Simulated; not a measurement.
TePd:

```
Pd Te
1.0
     4.03477    0.00000    0.00000
    -2.01739    3.49422    0.00000
     0.00000    0.00000    3.93774
Pd Te
1 1
Direct
  0.00000 0.00000 0.00000
  0.66667 0.33333 0.50000
```

Measurements of this composition are mostly on another form, of space group No. 194.

```yaml
Program: an electronic-structure code
Task: relaxation of cell and atoms
Functional: B3LYP
Potentials_or_basis: built-in PAW
Cutoff: "420 eV (not typed: the program's choice for these potentials)"
k_mesh: 4 × 4 × 4
Occupations: fermi-dirac, width 0.05 eV
Spin: no spin polarisation
```

At the start: volume 27.76 Å³/atom.

Where does the relaxation end?

It ends after 8 steps and the volume is 23.71 Å³/atom (-14.6 %); space group P-6m2 (No. 187, to 0.05 Å).

The path:
```
step  energy change (eV)  largest force (eV/Å)  volume (Å³)
   1              0.0000                0.0000        55.52
   2             -0.2833                0.0000        50.05
   3             -0.3737                0.0000        46.51
   4             -0.3924                0.0000        46.84
   5             -0.4014                0.0000        47.54
   6             -0.4018                0.0000        47.40
   7             -0.4018                0.0000        47.42
   8             -0.3977                0.0000        47.42
```

Final structure:
```
Pd Te
1.0
     4.04124    0.00000    0.00000
    -2.02062    3.49982    0.00000
     0.00000    0.00000    3.35262
Pd Te
1 1
Direct
  0.00000 0.00000 0.00000
  0.66667 0.33333 0.50000
```

Caveat: the k mesh is coarse (spacing up to 0.45 Å⁻¹), so the values aren't converged, least of all with exact exchange; the plane-wave basis is chosen anew once the cell has moved, so the energies of steps on either side of that aren't comparable; the PAW data sets come from PBE, with cores solved anew for the run's functional, which leaves a small shift of forces and pressure.

The B3LYP cell relaxation behind this (2 atoms in its input) took 67 s (wall time) on one NVIDIA H100 GPU, with 2 threads of AMD EPYC 7R13 (Zen 3). The host was shared with other jobs. The program was a development build.
